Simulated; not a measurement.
## The Sb2Se3 quintuple layer monolayer between two gates

How does the Sb2Se3 quintuple layer monolayer take up charge from its gate?

Method: plane-wave DFT, PBE-D3(BJ), built-in PAW.

**1. The structure**

The cell holds 5 atoms: 3 Se and 2 Sb. Cell: a = 4.070 Å, b = 4.070 Å, c = 45.400 Å, α = 90.0°, β = 90.0°, γ = 120.0°. Vacuum lies along c.

Coordinates:

```cif
data_structure
_symmetry_space_group_name_H-M 'P 1'
_symmetry_Int_Tables_number 1
_cell_length_a 4.0700
_cell_length_b 4.0700
_cell_length_c 45.4000
_cell_angle_alpha 90.000
_cell_angle_beta 90.000
_cell_angle_gamma 120.000
_cell_volume 651.29
loop_
_atom_site_label
_atom_site_type_symbol
_atom_site_fract_x
_atom_site_fract_y
_atom_site_fract_z
_atom_site_occupancy
Se1 Se 0.33333 0.66667 0.42070 1
Sb2 Sb 0.66667 0.33333 0.45705 1
Se3 Se 0.00000 0.00000 0.50000 1
Sb4 Sb 0.33333 0.66667 0.54295 1
Se5 Se 0.66667 0.33333 0.57930 1
```

**2. Relaxing the slab**

The starting cell is a guess, so the in-plane lattice and the atoms are relaxed first, with the slab cut off from its images along the normal.

Input file input.yaml:

```yaml
crystal:
  lattice:
    - [4.07, 0.0, 0.0]
    - [-2.035, 3.5247233934, 0.0]
    - [0.0, 0.0, 45.4000000022]
  atoms:
    - { symbol: Se, position: [0.3333333333, 0.6666666667, 0.4207048458] }
    - { symbol: Sb, position: [0.6666666667, 0.3333333333, 0.4570484581] }
    - { symbol: Se, position: [0.0, 0.0, 0.5] }
    - { symbol: Sb, position: [0.3333333333, 0.6666666667, 0.5429515419] }
    - { symbol: Se, position: [0.6666666667, 0.3333333333, 0.5792951542] }
  periodic: [true, true, false]
kpoints:
  mp_grid: { grid: [12, 12, 1] }
hamiltonian:
  xc: pbe
  dispersion: d3bj
scf:
  occupations: { method: fermi_dirac, width: 0.05 }
  convergence: { dr2_threshold: 1.0e-09 }
relax:
  f_tol: 0.004
  max_steps: 90
  cell: {}
output:
  write_potential: true
  write_density: true
  volumetric_format: npy
```

Command:

```bash
> dft run input.yaml --threads 4 --pin off --max-ram 16384MiB --backend cpu --events-out ev --progress --plain --runs-dir out
```

Numbers of over 12 decimals in the logs are rounded to 6 here.

Log:

```text
Warning: relax.cell: scf.convergence.dr2_threshold = 1e-9 eV is looser than the 1.69010275792e-10 eV advised for a relaxation that steers and ends on the stress (1e-10 eV for each atom of the cell: 5, times the square of relax.cell.stress_2d_tol = 0.05 N/m over 17.2 Å (the atoms' height at the walk's start and 5 Å past either face), 2.907e-2 GPa, over a crystal's default 0.05). What an SCF threshold leaves in a stress goes as its square root, and in the free energy as the threshold itself, and one threshold admits the most on a small cell: [figures from the program's tests cut] Set scf.convergence.dr2_threshold to 1.69010275792e-10 eV or tighter. [rest of the remark cut]
Engine: dft, aarch64-unknown-linux-gnu
Pseudopotentials: kind: paw
Pseudopotential: Se, paw, valence charge 16, recommended cutoff 420 eV (normal), Se.paw
Pseudopotential: Sb, paw, valence charge 15, recommended cutoff 420 eV (normal), Sb.paw
Functional definition: PBE
  parameter kappa = 0.804
  parameter beta = 0.066725
  exchange = pbe_x(kappa = kappa, mu = beta*pi^2/3)
  correlation = pbe_c(beta = beta)
Crystal: 5 atoms, lattice volume = 651.291 Å³
Basis set: ecut = 420 eV, 12691 PW (Γ), exchange–correlation on 60×60×640 points (8 copies of the dense FFT grid, shifted against one another)
Bands: 47, of which v1, the nominal top of the filled ones, is band 39 counted from 1 (38 counted from 0)
Symmetry: 12 space group operations
Space group: P-3m1 (ITA 164), of the structure as read, at distance tolerance 8.7e-5 Å
k-points: 19 of 144
Non-local potential: Se, projectors of the file, l = 0: 2, l = 1: 2, l = 2: 3, l = 3: 1
Non-local potential: Sb, projectors of the file, l = 0: 2, l = 1: 2, l = 2: 2, l = 3: 2
PAW form: soft (Blöchl's): semilocal exchange-correlation on the pseudo side does not see the compensation charge
PAW one-centre angular grid: Se, 590 points (default); XC on 64 Gauss nodes
PAW one-centre angular grid: Sb, 590 points (default); XC on 64 Gauss nodes
Initial density: superposition of atomic densities (neutral atoms: chi_scale 0, normalization atom), corrected by the library's trained network
Initial wavefunctions: pseudopotential atomic-orbital guess
Functional: x = pbe(κ = 0.804, μ = 0.219515), c = pbe(β = 0.066725)
SCF iter   1: F=—  HF=-29378.967558 eV  |F-HF|=—  |Δ(HF+E_count)|=         —  Δρ=5.57e-4  dr2=3.85e-3  ethr=1.77e-3  ⟨swp⟩=17.6  Hψ=5273  notcnv=0  defer=7
preconditioner: auto → Resta (q_TF=auto, 1.915 Å⁻¹)  ε∞=1.8  [insulator: Δε(μ)=0.743 eV  Ē_g=8.746 eV  σ=0.050 eV  W_gap=1.00  n_scr=92 (ndim 8)  ℏωp=7.7 eV  f_vac=0.764  D(μ)=0.00/eV (n_scr^D=0)  ε∞_Penn≈1.8  vacuum switching on, ρ_ref=5.5e-3 e/Å³]
SCF iter   2: F=—  HF=-29378.965458 eV  |F-HF|=—  |Δ(HF+E_count)|=   2.10e-3  Δρ=4.53e-4  dr2=1.02e-2  ethr=4.93e-6  ⟨swp⟩=4.4  Hψ=2219  notcnv=0  defer=27
SCF iter   3: F=—  HF=-29378.964802 eV  |F-HF|=—  |Δ(HF+E_count)|=   6.56e-4  Δρ=2.79e-4  dr2=1.67e-3  ethr=4.93e-6  ⟨swp⟩=2.0  Hψ=1029  notcnv=0  defer=27
SCF iter   4: F=—  HF=-29378.964933 eV  |F-HF|=—  |Δ(HF+E_count)|=   1.32e-4  Δρ=9.90e-5  dr2=1.00e-4  ethr=2.14e-6  ⟨swp⟩=1.9  Hψ=958  notcnv=0  defer=27
SCF iter   5: F=—  HF=-29378.965024 eV  |F-HF|=—  |Δ(HF+E_count)|=   9.03e-5  Δρ=3.26e-5  dr2=9.50e-6  ethr=1.28e-7  ⟨swp⟩=3.2  Hψ=1380  notcnv=0  defer=27
SCF iter   6: F=—  HF=-29378.965029 eV  |F-HF|=—  |Δ(HF+E_count)|=   5.19e-6  Δρ=1.07e-5  dr2=1.70e-6  ethr=1.22e-8  ⟨swp⟩=3.4  Hψ=1570  notcnv=0  defer=27
SCF iter   7: F=—  HF=-29378.965068 eV  |F-HF|=—  |Δ(HF+E_count)|=   3.92e-5  Δρ=2.77e-6  dr2=1.20e-7  ethr=2.18e-9  ⟨swp⟩=2.6  Hψ=1482  notcnv=0  defer=27
SCF iter   8: F=—  HF=-29378.965068 eV  |F-HF|=—  |Δ(HF+E_count)|=   2.34e-7  Δρ=1.14e-6  dr2=1.06e-8  ethr=1.54e-10  ⟨swp⟩=3.1  Hψ=1569  notcnv=0  defer=27
SCF iter   9: F=-29378.965068 eV  HF=-29378.965068 eV  |F-HF|=3.34e-9  |Δ(HF+E_count)|=   4.33e-8  Δρ=3.86e-7  dr2=8.80e-10  ethr=1.28e-12  ⟨swp⟩=9.7  Hψ=6901  notcnv=0
SCF 1 converged in 9 iterations: F = -29378.965068 eV  dr2 = 8.80e-10
  greatest PAW one-centre occupation: 1.000 electrons in one spin orbital (limit 2), on the Se atom at site 4 (counted from 0), in its partial waves of l = 2
relax step   1: F+E_penalty+E_count = -29378.96506841 eV  Δ(F+E_penalty+E_count) = +0.000e0 eV  max|allowed force component| = 7.887e-1 eV/Å  Δτ_max = 0.0000 Å  P = -3.604 N/m  Ω = 651.291 Å³  fix = [c, alpha, beta]  reactions: c -0.000 N/m  (9 SCF iters, accepted)
Crystal: 5 atoms, lattice volume = 639.693 Å³
Basis set: ecut = 420 eV, 12547 PW (Γ), exchange–correlation on 60×60×640 points (8 copies of the dense FFT grid, shifted against one another)
Initial density: handed on by an earlier stage of this run
Initial wavefunctions: those handed on with the density
iter 1 solved again at ethr=9.35e-5 eV; its pass at ethr=3.10e-3 eV (dr2=7.29e-2 eV) is discarded
SCF iter   1: F=—  HF=-29379.099736 eV  |F-HF|=—  |Δ(HF+E_count)|=         —  Δρ=2.42e-3  dr2=7.48e-2  ethr=9.35e-5  ⟨swp⟩=3.3  Hψ=4725  notcnv=0
preconditioner: auto → Resta (q_TF=auto, 1.921 Å⁻¹)  ε∞=1.7  [insulator: Δε(μ)=0.485 eV  Ē_g=9.123 eV  σ=0.050 eV  W_gap=0.96  n_scr=80 (ndim 8)  ℏωp=7.8 eV  f_vac=0.773  D(μ)=0.02/eV (n_scr^D=0)  ε∞_Penn≈1.7  vacuum switching on, ρ_ref=6.0e-3 e/Å³]
SCF iter   2: F=—  HF=-29379.106108 eV  |F-HF|=—  |Δ(HF+E_count)|=   6.37e-3  Δρ=1.87e-3  dr2=1.46e-1  ethr=9.35e-5  ⟨swp⟩=4.4  Hψ=1521  notcnv=0
SCF iter   3: F=—  HF=-29379.091371 eV  |F-HF|=—  |Δ(HF+E_count)|=   1.47e-2  Δρ=1.11e-3  dr2=1.35e-2  ethr=9.35e-5  ⟨swp⟩=3.8  Hψ=1442  notcnv=0  defer=1
SCF iter   4: F=—  HF=-29379.090198 eV  |F-HF|=—  |Δ(HF+E_count)|=   1.17e-3  Δρ=3.17e-4  dr2=4.87e-4  ethr=1.74e-5  ⟨swp⟩=2.2  Hψ=1243  notcnv=0  defer=3
SCF iter   5: F=—  HF=-29379.090264 eV  |F-HF|=—  |Δ(HF+E_count)|=   6.52e-5  Δρ=8.04e-5  dr2=3.36e-5  ethr=6.24e-7  ⟨swp⟩=2.8  Hψ=1319  notcnv=0  defer=3
SCF iter   6: F=—  HF=-29379.090261 eV  |F-HF|=—  |Δ(HF+E_count)|=   2.68e-6  Δρ=1.35e-5  dr2=1.09e-6  ethr=4.31e-8  ⟨swp⟩=2.9  Hψ=1652  notcnv=0  defer=3
SCF iter   7: F=—  HF=-29379.090301 eV  |F-HF|=—  |Δ(HF+E_count)|=   4.00e-5  Δρ=4.13e-6  dr2=1.33e-7  ethr=1.40e-9  ⟨swp⟩=3.1  Hψ=1669  notcnv=0  defer=3
SCF iter   8: F=—  HF=-29379.090301 eV  |F-HF|=—  |Δ(HF+E_count)|=   1.66e-7  Δρ=1.56e-6  dr2=1.88e-8  ethr=1.71e-10  ⟨swp⟩=2.9  Hψ=1311  notcnv=0  defer=3
SCF iter   9: F=—  HF=-29379.090301 eV  |F-HF|=—  |Δ(HF+E_count)|=   3.49e-8  Δρ=4.00e-7  dr2=1.60e-9  ethr=2.40e-11  ⟨swp⟩=3.9  Hψ=1896  notcnv=0  defer=3
[...]
SCF iter   3: F=—  HF=-29379.119217 eV  |F-HF|=—  |Δ(HF+E_count)|=   1.31e-2  Δρ=3.45e-4  dr2=3.35e-3  ethr=5.25e-5  ⟨swp⟩=3.5  Hψ=1335  notcnv=0
SCF iter   4: F=—  HF=-29379.118685 eV  |F-HF|=—  |Δ(HF+E_count)|=   5.32e-4  Δρ=9.75e-5  dr2=7.52e-5  ethr=4.29e-6  ⟨swp⟩=2.6  Hψ=1242  notcnv=0  defer=1
SCF iter   5: F=—  HF=-29379.118671 eV  |F-HF|=—  |Δ(HF+E_count)|=   1.31e-5  Δρ=3.97e-5  dr2=7.24e-6  ethr=9.64e-8  ⟨swp⟩=3.1  Hψ=1456  notcnv=0  defer=1
SCF iter   6: F=—  HF=-29379.118717 eV  |F-HF|=—  |Δ(HF+E_count)|=   4.57e-5  Δρ=7.13e-6  dr2=3.26e-7  ethr=9.29e-9  ⟨swp⟩=2.8  Hψ=1499  notcnv=0  defer=1
SCF iter   7: F=—  HF=-29379.118717 eV  |F-HF|=—  |Δ(HF+E_count)|=   3.22e-7  Δρ=1.65e-6  dr2=2.49e-8  ethr=4.18e-10  ⟨swp⟩=3.1  Hψ=1856  notcnv=0  defer=1
SCF iter   8: F=—  HF=-29379.118717 eV  |F-HF|=—  |Δ(HF+E_count)|=   2.48e-8  Δρ=6.45e-7  dr2=2.22e-9  ethr=3.20e-11  ⟨swp⟩=3.0  Hψ=1854  notcnv=0  defer=1
SCF iter   9: F=-29379.118717 eV  HF=-29379.118717 eV  |F-HF|=2.18e-10  |Δ(HF+E_count)|=   4.02e-9  Δρ=1.83e-7  dr2=2.04e-10  ethr=1.28e-12  ⟨swp⟩=11.1  Hψ=5725  notcnv=0
SCF 3 converged in 9 iterations: F = -29379.118717 eV  dr2 = 2.04e-10
  greatest PAW one-centre occupation: 1.000 electrons in one spin orbital (limit 2), on the Se atom at site 2 (counted from 0), in its partial waves of l = 2
relax step   3: F+E_penalty+E_count = -29379.11871744 eV  Δ(F+E_penalty+E_count) = -2.842e-2 eV  max|allowed force component| = 9.813e-3 eV/Å  Δτ_max = 0.0310 Å  P = -0.346 N/m  Ω = 636.205 Å³  energy of the carried Pulay correction = +3.947e-4 eV  fix = [c, alpha, beta]  reactions: c -0.000 N/m  (9 SCF iters, accepted)
[...]
relax step   4: F+E_penalty+E_count = -29379.11991666 eV  Δ(F+E_penalty+E_count) = -1.199e-3 eV  max|allowed force component| = 8.952e-3 eV/Å  Δτ_max = 0.0096 Å  P = -0.069 N/m  Ω = 632.346 Å³  energy of the carried Pulay correction = +4.971e-4 eV  fix = [c, alpha, beta]  reactions: c -0.000 N/m  (7 SCF iters, accepted)
[...]
relax step   5: F+E_penalty+E_count = -29379.11999211 eV  Δ(F+E_penalty+E_count) = -7.546e-5 eV  max|allowed force component| = 3.623e-4 eV/Å  Δτ_max = 0.0029 Å  P = -0.001 N/m  Ω = 631.409 Å³  energy of the carried Pulay correction = +5.221e-4 eV  fix = [c, alpha, beta]  reactions: c -0.000 N/m  (7 SCF iters, accepted)
Basis set: ecut = 420 eV, 12439 PW (Γ), exchange–correlation on 54×54×640 points (8 copies of the dense FFT grid, shifted against one another)
Initial wavefunctions: pseudopotential atomic-orbital guess (no wavefunctions were taken with the density)
iter 1 solved again at ethr=6.07e-7 eV; its pass at ethr=3.10e-3 eV (dr2=4.73e-4 eV) is discarded
SCF iter   1: F=—  HF=-29379.119365 eV  |F-HF|=—  |Δ(HF+E_count)|=         —  Δρ=1.11e-5  dr2=1.21e-7  ethr=6.07e-7  ⟨swp⟩=5.1  Hψ=8421  notcnv=0
eigensolver tolerance schedule: the retry pair's looser diagonalisation over-reported the residual by 3903.78 of it (diagonalisation noise at 3.24 of the residual, at the tolerance the schedule requests for it); recorded, not acted on — ethr = c·dr2/N_el stays at c = 1.0e-1
SCF iter   2: F=—  HF=-29379.119422 eV  |F-HF|=—  |Δ(HF+E_count)|=   5.62e-5  Δρ=6.03e-6  dr2=8.10e-8  ethr=1.55e-10  ⟨swp⟩=5.0  Hψ=2816  notcnv=0
SCF iter   3: F=—  HF=-29379.119422 eV  |F-HF|=—  |Δ(HF+E_count)|=   7.07e-8  Δρ=2.67e-6  dr2=5.17e-8  ethr=1.04e-10  ⟨swp⟩=3.6  Hψ=1584  notcnv=0
SCF iter   4: F=—  HF=-29379.119422 eV  |F-HF|=—  |Δ(HF+E_count)|=   2.18e-8  Δρ=1.54e-6  dr2=7.84e-8  ethr=6.63e-11  ⟨swp⟩=2.1  Hψ=1041  notcnv=0
SCF iter   5: F=—  HF=-29379.119422 eV  |F-HF|=—  |Δ(HF+E_count)|=   6.62e-9  Δρ=6.88e-7  dr2=4.27e-9  ethr=6.63e-11  ⟨swp⟩=1.7  Hψ=992  notcnv=0
SCF iter   6: F=-29379.119422 eV  HF=-29379.119422 eV  |F-HF|=4.37e-10  |Δ(HF+E_count)|=   1.04e-9  Δρ=1.36e-7  dr2=8.84e-11  ethr=1.28e-12  ⟨swp⟩=11.9  Hψ=6533  notcnv=0
SCF 6 converged in 6 iterations: F = -29379.119422 eV  dr2 = 8.84e-11
relax step   6: F+E_penalty+E_count = -29379.11942171 eV  Δ(F+E_penalty+E_count) = +5.704e-4 eV  max|allowed force component| = 2.740e-4 eV/Å  Δτ_max = 0.0000 Å  P = +0.002 N/m  Ω = 631.409 Å³  fix = [c, alpha, beta]  reactions: c +0.000 N/m  stress off target by 2.27e-3 N/m on what of the cell is left free  SCF on the basis re-selected at this cell (its energy is not comparable with the rows above)  (6 SCF iters)
basis re-selected at this cell: Δ(F+E_penalty+E_count) = +5.704e-4 eV, ΔP = +0.003 N/m vs the last step (what re-selecting the basis moved, of the pressure what is left beyond the Pulay correction that the steps carried, after the strain that the cell walked since its last selection, with what the two solves' SCF thresholds leave and, on support functions, any second-order correction that the steps lacked; it is no measure of the basis error at this ecutwfc). The dense FFT grid was sized anew with the basis: this SCF ran on 27×27×320 points, the steps before it on 30×30×320, so part of this shift can come from that change (see relax.cell in the input reference). [rest of the remark cut]
SCF converged after 6 iterations
Free energy (F): -29379.119422 eV
Harris-Foulkes:  -29379.119422 eV  (|F-HF|=4.37e-10)
Internal energy: -29379.119309 eV  (E = F + TS)
E sigma→0 (E₀):  -29379.119365 eV
Entropy (-TS):   -0.000113 eV (-0.023 meV/atom)
Fermi energy:    -5.033983 eV
--- Per-component energies (eV) ---
  E_band       = -2582.307993
  E_kinetic    = 766.685690
  E_local      = -343928.597487  (includes V_loc(G=0)·N_el)
  E_nonlocal   = -1064.597833
  E_hartree    = 171228.096907
  E_xc         = -589.271096
  E_vxc        = -486.324096  (∫ρ·V_xc dr)
  E_paw        = -14881.002531  (= ΣΔE_a)
  E_vpaw       = -325.664733  (= ΣTr[D̂ρ^β])
  E_aug_tail   = -0.001777  (compensation charges beyond the density's cutoff)
  E_ewald      = 159091.212563
  E_disp       = -1.643745  (pairwise vdW)
  E_smearing   = -0.000113  (= −TS)
  E_closure    = -0.000000  (closes the sum)
  Σ components = -29379.119422   (vs F -29379.119422, Δ=0.00e0)
--- Forces (eV/Å), atoms counted from 1 ---
  atom   1  Se    -0.00000000     0.00000000     0.00027396
  atom   2  Sb     0.00000000    -0.00000000    -0.00010263
  atom   3  Se     0.00000000    -0.00000000     0.00000000
  atom   4  Sb    -0.00000000     0.00000000     0.00010263
  atom   5  Se     0.00000000    -0.00000000    -0.00027396
  max |Σ_I F_I| component: 2.31e-18 eV/Å
--- 2D stress c σ (N/m, compression-positive) ---
        0.002271       0.000000       0.000000
        0.000000       0.002271       0.000000
        0.000000       0.000000       0.000000
  P = ½ c Tr σ = 0.0023 N/m
--- Band table (eV; the first three rows and the last of 19) ---
  k-point 0: bands = [... 35 lower, -6.5916, -6.5916, -6.4744, -5.7062, -4.8092, -3.8400, -3.8400, -2.9468, ... 4 higher]
  k-point 1: bands = [... 35 lower, -7.0391, -6.5301, -6.0334, -5.4384, -4.4173, -3.9625, -3.7210, -2.9530, ... 4 higher]
  k-point 2: bands = [... 35 lower, -7.2995, -6.5080, -5.9363, -5.5450, -4.1030, -3.4663, -3.3535, -2.8610, ... 4 higher]
  k-point 18: bands = [... 35 lower, -8.3296, -7.4047, -6.0370, -6.0370, -3.6416, -2.7085, -2.7085, -1.4552, ... 4 higher]
  the weakly bound empty levels are not read free of the cell's end (no_gap_told)
--- Relaxed structure (5 steps of the walk, 5 accepted, 1 SCFs on fresh bases) ---
  F+E_penalty+E_count = -29379.11942171 eV   max|allowed force component| = 2.740e-4 eV/Å   (the final SCF, on the basis selected at the relaxed cell)
  cell:  # Å, volume = 631.4086 Å³
    - [4.007394, 0, 0]
    - [-2.003697, 3.470505, 0]
    - [0, 0, 45.4000000022]
  atoms:
    - { symbol: Se, position: [0.333333, 0.666667, 0.424097] }
    - { symbol: Sb, position: [0.666667, 0.333333, 0.458563] }
    - { symbol: Se, position: [0, 0, 0.500000] }
    - { symbol: Sb, position: [0.333333, 0.666667, 0.541437] }
    - { symbol: Se, position: [0.666667, 0.333333, 0.575903] }
```

Run time: 52 s. Hardware: 4 threads of Arm Neoverse V1, shared host; peak memory 1.4 GiB.

Step by step:

| step | energy less that of the first step (eV) | largest force component (eV/Å) | volume (Å³) |
| --- | --- | --- | --- |
| 1 | 0.0000 | 0.7887 | 651.29 |
| 2 | -0.1252 | 0.5254 | 639.69 |
| 3 | -0.1536 | 0.0098 | 636.20 |
| 4 | -0.1548 | 0.0090 | 632.35 |
| 5 | -0.1549 | 0.0004 | 631.41 |
| 6* | -0.1544 | 0.0003 | 631.41 |

Relaxation steps marked * repeat the geometry before them on a plane-wave basis chosen anew for their cell, so energy and pressure can jump there.

The run keeps the 12 symmetry operations that it works with, so distortions that break them were not tested.

| cell as run | before | after | change |
| --- | --- | --- | --- |
| a (Å) | 4.070 | 4.007 | -1.5 % |
| b (Å) | 4.070 | 4.007 | -1.5 % |

The atoms that moved most (Å, along periodic axes as changes of fractional coordinates times the final cell, across vacuum about the mean position):

| atom | dx | dy | dz | length |
| --- | --- | --- | --- | --- |
| Se1 | 0.000 | 0.000 | 0.154 | 0.154 |
| Se5 | 0.000 | 0.000 | -0.154 | 0.154 |
| Sb2 | 0.000 | 0.000 | 0.069 | 0.069 |
| Sb4 | 0.000 | 0.000 | -0.069 | 0.069 |

Final coordinates:

```xyz
5
Lattice="4.0074 0.0000 0.0000 -2.0037 3.4705 0.0000 0.0000 0.0000 45.4000" Properties=species:S:1:pos:R:3
Se    0.0000    2.3137   19.2540
Sb    2.0037    1.1568   20.8187
Se    0.0000    0.0000   22.7000
Sb    0.0000    2.3137   24.5813
Se    2.0037    1.1568   26.1460
```

This step gave:

```yaml
energy_at_zero_smearing: -29379.1194 eV
```

The lattice constant a goes from 4.070 to 4.007 Å.

(Continued in part 2 of 3.)

[Logs are printed without paths, hosts, clocks, repeated set-up lines and the standing remarks that a program may print on its own settings, such as how far it seeks lower states.]

[Hosts, paths, dates, database ids (printed as entryN), source tags and the programs' standing remarks are cut or masked in the printed files.]

[Maps of the electrostatic potential energy from the program leave out the sawtooth potential of an applied field or a dipole correction, so their vacuum need not be flat; planar profiles and work functions include it.]
